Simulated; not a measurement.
Two free-standing sheets computed with a PAW code: KF (honeycomb monolayer, relaxed with r2SCAN, a = 4.281 Å); Sb (buckled honeycomb monolayer, relaxed with r2SCAN, a = 4.105 Å). Levels count from the vacuum; they are Kohn-Sham or hybrid levels of free sheets, without interface dipoles, strain from stacking or quasiparticle shifts. Computed values alone, no measurements; non-magnetic cells, some hypothetical.

```tsv
level	KF valence top (eV)	KF conduction bottom (eV)	Sb valence top (eV)	Sb conduction bottom (eV)
PBE	-5.95	-1.11	-4.91	-3.57
r2SCAN	-6.28	-0.61	-5.15	-3.55
HSE06	-7.36	-0.83	-5.28	-3.43
PBE0	-7.78	-0.55	-5.59	-3.13
```

Work out the band offsets of the pair with HSE06.
Valence offset: -5.28 − (-7.36) = 2.08 eV, with Sb on top. Conduction offset: |-0.83 − (-3.43)| = 2.60 eV, with Sb lower.

Which type of alignment is that, and where do carriers collect?
Type I: both edges of Sb lie inside the gap of KF, so electrons and holes collect in Sb. All levels in the table give this type.

What is the lattice mismatch?
(4.105 − 4.281)/4.281 = -4.1 %, so a stack forms a moiré pattern or strains both layers.

Do the edges of KF straddle the water redox levels at pH 0, −4.44 and −5.67 eV?
The conduction bottom, -0.83 eV, lies 3.61 eV above H⁺/H₂, and the valence top, -7.36 eV, 1.69 eV below O₂/H₂O: yes, before overpotentials and solvation.

No spin-orbit coupling is included; it can move band edges with weight on the heavy atoms by tenths of an eV.

Where an edge lies off the special points, it is a point of the mesh or the k point where a search put PBE's edge or least direct gap, reused for the other functionals, whose own edges may lie a little apart; PBE's own value is read along its path and can be a few hundredths of an eV high.

The meshes of the hybrids are coarse, so their gaps aren't converged to the digits shown.

Run times: 12 timed runs behind this (inputs of 2 atoms) needed 6.5 to 44 s of wall time each (median 14 s), on 2 threads of AMD EPYC 7R13 (Zen 3), plus one NVIDIA H100 GPU for 8 of the runs. Of these: PBE band structure (2 runs), 6.5 to 9.1 s each on 2 threads; HSE06 single point (2 runs), 27 to 44 s each on one NVIDIA H100 GPU, with 2 threads. The times give a sense of scale, and aren't a controlled comparison. The hosts were shared with other jobs. The program was a development build.
